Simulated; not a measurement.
input.yaml

```yaml
crystal:
  lattice:
    - [3.4230720118, 0.0, 0.0]
    - [-1.7115360059, 2.9644673212, 0.0]
    - [0.0, 0.0, 5.4143321942]
  atoms:
    - { symbol: Sc, position: [0.3333333333, 0.6666666667, 0.25], spin: 0.249 }
    - { symbol: Sc, position: [0.6666666667, 0.3333333333, 0.75], spin: 0.249 }
hamiltonian:
  xc: revpbe
  pseudopotentials:
    kind: paw
    paw:
      Sc: "pseudopotentials/Sc.paw"
basis:
  ecutwfc: 420
  fft_grid_basis: typed
kpoints:
  mp_grid: { grid: [18, 18, 10], shift: [0, 0, 0] }
magnetization:
  spin_polarized: true
scf:
  occupations: { method: fermi_dirac, width: 0.05 }
output:
  stress: true
```

Output

```
Engine: dft, aarch64-unknown-linux-gnu
Pseudopotentials: kind: paw
Pseudopotential: Sc, paw, valence charge 11, recommended cutoff 420 eV (normal) 
Functional definition: revPBE
  parameter kappa = 1.245
  parameter beta = 0.06672455060314922
  exchange = pbe_x(kappa = kappa, mu = beta*pi^2/3)
  correlation = pbe_c(beta = beta)
Crystal: 2 atoms, lattice volume = 54.942 Å³
Basis set: ecut = 420 eV, 1087 PW (Γ)
Bands: 16, of which v1, the nominal top of the filled ones, is band 11 counted from 1 (10 counted from 0)
Symmetry: 24 space group operations
Space group: P63/mmc (ITA 194), of the structure as read, at distance tolerance 3.8e-5 Å
Magnetic group: BNS 194.263 (UNI 1493), of the structure as read, at distance tolerance 3.8e-5 Å
k-points: 222 of 3240
Non-local potential: Sc, projectors of the file, l = 0: 3, l = 1: 2, l = 2: 3, l = 3: 1
PAW form: soft (Blöchl's): semilocal exchange-correlation on the pseudo side does not see the compensation charge
PAW frozen core: Sc, regenerated for the run's functional, and the local potential with it (the file was generated under x = pbe(κ = 0.804, μ = 0.2195149727645171), c = pbe(β = 0.06672455060314922))
PAW one-centre angular grid: Sc, 590 points (default); XC on 64 Gauss nodes
Initial density: superposition of atomic densities (chi_scale 0.1, normalization cell)
Starting moments: Σ|m| = 0.498 μB on 2 of 2 sites
Initial wavefunctions: pseudopotential atomic-orbital guess
Functional: x = revpbe(κ = 1.245, μ = 0.2195149727645171), c = pbe(β = 0.06672455060314922)
iter 1 solved again at ethr=1.96e-3 eV; its pass at ethr=3.10e-3 eV (dr2=4.32e-1 eV) is discarded
SCF iter   1: F=—  HF=-4277.984092 eV  |F-HF|=—  |Δ(HF+E_count)|=         —  Δρ=1.78e-2 (↑1.78e-2 ↓6.82e-3)  dr2=4.32e-1  dr2_m=2.53e-2  M=0.195 μB ∫|m|=0.195 μB  β_m=0.30  ethr=1.96e-3  ⟨swp⟩=1.0  Hψ=38177  notcnv=0
Mixer restart at iter 1: flushing history
spin=Collinear: Kerker preconditioning applied to the charge; magnetization (m = ρ↑ − ρ↓) channel mixes plain (no charge-response kernel on spin).
SCF iter   2: F=—  HF=-4277.867582 eV  |F-HF|=—  |Δ(HF+E_count)|=   1.17e-1  Δρ=1.22e-2 (↑1.22e-2 ↓5.20e-3)  dr2=2.14e-1  dr2_m=1.24e-2  M=0.200 μB ∫|m|=0.200 μB  β_m=0.62  ethr=1.96e-3  ⟨swp⟩=2.0  Hψ=9058  notcnv=0
SCF iter   3: F=—  HF=-4277.792131 eV  |F-HF|=—  |Δ(HF+E_count)|=   7.55e-2  Δρ=2.03e-3 (↑2.03e-3 ↓1.89e-3)  dr2=6.42e-3  dr2_m=4.44e-5  M=0.220 μB ∫|m|=0.220 μB  β_m=0.81  ethr=9.74e-4  ⟨swp⟩=3.0  Hψ=13303  notcnv=0
SCF iter   4: F=—  HF=-4277.799795 eV  |F-HF|=—  |Δ(HF+E_count)|=   7.66e-3  Δρ=5.51e-4 (↑5.51e-4 ↓4.76e-4)  dr2=1.77e-4  dr2_m=8.71e-5  M=0.254 μB ∫|m|=0.254 μB  β_m=0.91  ethr=2.92e-5  ⟨swp⟩=3.0  Hψ=14021  notcnv=0
SCF iter   5: F=—  HF=-4277.800112 eV  |F-HF|=—  |Δ(HF+E_count)|=   3.17e-4  Δρ=4.28e-4 (↑4.28e-4 ↓3.95e-4)  dr2=8.90e-6  dr2_m=8.32e-5  M=0.291 μB ∫|m|=0.291 μB  β_m=0.95  ethr=8.04e-7  ⟨swp⟩=2.0  Hψ=8551  notcnv=0
SCF iter   6: F=—  HF=-4277.800646 eV  |F-HF|=—  |Δ(HF+E_count)|=   5.34e-4  Δρ=4.57e-4 (↑4.32e-4 ↓4.57e-4)  dr2=3.37e-6  dr2_m=9.87e-5  M=0.361 μB ∫|m|=0.361 μB  β_m=0.95  ethr=4.05e-8  ⟨swp⟩=2.6  Hψ=12711  notcnv=0
SCF iter   7: F=-4277.802701 eV  HF=-4277.802544 eV  |F-HF|=1.57e-4  |Δ(HF+E_count)|=   1.90e-3  Δρ=5.04e-4 (↑5.04e-4 ↓4.88e-4)  dr2=1.97e-5  dr2_m=1.20e-4  M=0.559 μB ∫|m|=0.559 μB  β_m=0.90  ethr=1.53e-8  ⟨swp⟩=3.5  Hψ=15615  notcnv=0
SCF iter   8: F=-4277.804403 eV  HF=-4277.804407 eV  |F-HF|=3.88e-6  |Δ(HF+E_count)|=   1.86e-3  Δρ=2.42e-4 (↑1.05e-4 ↓2.42e-4)  dr2=8.09e-5  dr2_m=5.75e-6  M=0.799 μB ∫|m|=0.799 μB  β_m=0.99  ethr=1.53e-8  ⟨swp⟩=4.1  Hψ=18515  notcnv=0
SCF iter   9: F=-4277.804147 eV  HF=-4277.804092 eV  |F-HF|=5.50e-5  |Δ(HF+E_count)|=   3.15e-4  Δρ=2.83e-4 (↑2.80e-4 ↓2.83e-4)  dr2=1.89e-6  dr2_m=3.94e-5  M=0.734 μB ∫|m|=0.734 μB  β_m=0.86  ethr=1.53e-8  ⟨swp⟩=3.0  Hψ=13987  notcnv=0  recentre
SCF iter  10: F=-4277.798742 eV  HF=-4277.796542 eV  |F-HF|=2.20e-3  |Δ(HF+E_count)|=   7.55e-3  Δρ=2.12e-3 (↑2.12e-3 ↓1.92e-3)  dr2=6.32e-4  dr2_m=1.97e-3  M=1.167 μB ∫|m|=1.167 μB  β_m=0.99  ethr=8.59e-9  ⟨swp⟩=4.2  Hψ=21323  notcnv=0  recentre
SCF iter  11: F=-4277.804391 eV  HF=-4277.804377 eV  |F-HF|=1.37e-5  |Δ(HF+E_count)|=   7.84e-3  Δρ=1.60e-4 (↑1.60e-4 ↓1.53e-4)  dr2=2.42e-6  dr2_m=1.18e-5  M=0.789 μB ∫|m|=0.789 μB  β_m=0.99  ethr=8.59e-9  ⟨swp⟩=4.0  Hψ=22100  notcnv=0
SCF iter  12: F=-4277.804450 eV  HF=-4277.804447 eV  |F-HF|=2.88e-6  |Δ(HF+E_count)|=   6.94e-5  Δρ=7.60e-5 (↑7.60e-5 ↓7.06e-5)  dr2=7.89e-7  dr2_m=2.59e-6  M=0.816 μB ∫|m|=0.816 μB  β_m=1.00  ethr=8.59e-9  ⟨swp⟩=2.8  Hψ=13513  notcnv=0
SCF iter  13: F=-4277.804463 eV  HF=-4277.804463 eV  |F-HF|=1.84e-7  |Δ(HF+E_count)|=   1.63e-5  Δρ=1.85e-5 (↑1.85e-5 ↓1.78e-5)  dr2=4.18e-8  dr2_m=1.59e-7  M=0.831 μB ∫|m|=0.832 μB  β_m=1.00  ethr=3.59e-9  ⟨swp⟩=2.6  Hψ=12933  notcnv=0
SCF iter  14: F=-4277.804464 eV  HF=-4277.804464 eV  |F-HF|=1.26e-8  |Δ(HF+E_count)|=   9.56e-7  Δρ=4.94e-6 (↑4.94e-6 ↓4.93e-6)  dr2=4.54e-9  dr2_m=1.15e-8  M=0.835 μB ∫|m|=0.835 μB  β_m=1.00  ethr=1.90e-10  ⟨swp⟩=2.7  Hψ=13008  notcnv=0
SCF iter  15: F=-4277.804464 eV  HF=-4277.804464 eV  |F-HF|=3.68e-9  |Δ(HF+E_count)|=   4.86e-8  Δρ=2.77e-6 (↑2.77e-6 ↓2.60e-6)  dr2=1.31e-9  dr2_m=3.44e-9  M=0.836 μB ∫|m|=0.836 μB  β_m=1.00  ethr=2.06e-11  ⟨swp⟩=2.1  Hψ=11503  notcnv=0
SCF iter  16: F=-4277.804464 eV  HF=-4277.804464 eV  |F-HF|=1.73e-10  |Δ(HF+E_count)|=   2.02e-8  Δρ=5.85e-7 (↑5.85e-7 ↓5.61e-7)  dr2=3.70e-11  dr2_m=1.60e-10  M=0.836 μB ∫|m|=0.836 μB  β_m=1.00  ethr=5.95e-12  ⟨swp⟩=2.5  Hψ=12755  notcnv=0
SCF iter  17: F=-4277.804464 eV  HF=-4277.804464 eV  |F-HF|=2.73e-12  |Δ(HF+E_count)|=   1.01e-9  Δρ=6.11e-8 (↑6.11e-8 ↓5.30e-8)  dr2=6.53e-13  dr2_m=1.53e-12  M=0.836 μB ∫|m|=0.837 μB  ethr=1.00e-12  ⟨swp⟩=1.0  Hψ=20552  notcnv=0
SCF 1 converged in 17 iterations: F = -4277.804464 eV  dr2 = 6.53e-13
at 2 of the mixer's solves, the last at iteration 7, it left a direction of its history that read negative out of its fit and stepped the other way along it
SCF converged after 17 iterations
Magnetization: 0.8365 μB (11.4182 up, 10.5818 down)
Absolute magnetization: 0.8365 μB (∫|ρ↑−ρ↓|, with the PAW one-centre terms)
Spin contamination: 0.0056 ħ² per cell (⟨S²⟩ above its minimum at these occupations)
Per-site moments (μB) at R_I (Å): [(0.270368869022201, 1.3826170304910848), (0.2703688690222007, 1.3826170304910848)]
Free energy (F): -4277.804464 eV
Harris-Foulkes:  -4277.804464 eV  (|F-HF|=2.73e-12)
Internal energy: -4277.774209 eV  (E = F + TS)
E sigma→0 (E₀):  -4277.789336 eV
Entropy (-TS):   -0.030255 eV (-15.128 meV/atom)
Fermi energy:    8.176755 eV
--- Per-component energies (eV) ---
  E_band       = -367.275432
  E_kinetic    = 517.325611
  E_local      = -1773.704983  (includes V_loc(G=0)·N_el)
  E_nonlocal   = 163.970223
  E_hartree    = 605.823333
  E_xc         = -207.425258
  E_vxc        = -255.945985  (∫ρ·V_xc dr)
  E_paw        = -1916.180249  (= ΣΔE_a)
  E_vpaw       = -230.566983  (= ΣTr[D̂ρ^β])
  E_aug_tail   = 0.000020  (compensation charges beyond the density's cutoff)
  E_ewald      = -1667.507204
  E_core_change = -0.075702  (= ΣΔE_core)
  E_smearing   = -0.030255  (= −TS)
  E_closure    = 0.000000  (closes the sum)
  Σ components = -4277.804464   (vs F -4277.804464, Δ=0.00e0)
--- Stress (GPa, compression-positive) ---
       -3.564042       0.000000       0.000000
       -0.000000      -3.564042       0.000000
        0.000000       0.000000      -3.360281
  P = ⅓ Tr σ = -3.4961 GPa (-34.961 kbar)
```

Timing: the revPBE equation of state behind this (2 atoms in its input) needed 9.8 s of wall time on 4 threads (processor not recorded). The program was a development build.
